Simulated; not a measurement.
Relaxed free-standing sheet of SnGe (a trial structure of the honeycomb type):

```
CELL_PARAMETERS angstrom
4.33800 0.00000 0.00000
-2.16900 3.75682 0.00000
0.00000 0.00000 28.00000
ATOMIC_POSITIONS crystal
Ge 0.33333 0.66667 0.51387
Sn 0.66667 0.33333 0.48613
```

Computed with an electronic-structure code, DFT PBE+D3(BJ), scalar-relativistic, plane waves, PAW. Cutoff 420 eV; k points 9×9×1 on the computed 2-atom cell (Γ-centred); Gaussian smearing, width 0.01 eV; no spin polarisation. No periodic images along c.

Problem. Estimate the band gap on the sampled k points.

Solution. 0.21 eV.

Problem. Give the least direct gap.

Solution. 0.21 eV (the gap is direct).

Problem. Estimate the ionisation potential from the Kohn-Sham band edge.

Solution. 4.59 eV (top face), 4.30 eV (bottom face).

Problem. Estimate the electron affinity from the Kohn-Sham band edge.

Solution. 4.38 eV (top face), 4.09 eV (bottom face).

Problem. Estimate the Bader charges (e).

Solution. Ge1 -0.25, Sn2 0.25.

Gaps are read on the k points sampled, so a band crossing between them can be missed.

Time and hardware: the PBE+D3(BJ) single point behind this (2 atoms in its input) needed 52 s on one thread (processor not recorded). Launch command: `dft run input.yaml --threads 1 --pin off --max-ram 3072MiB --backend cpu --events-out ev --progress --plain --runs-dir out`. The program was a development build.
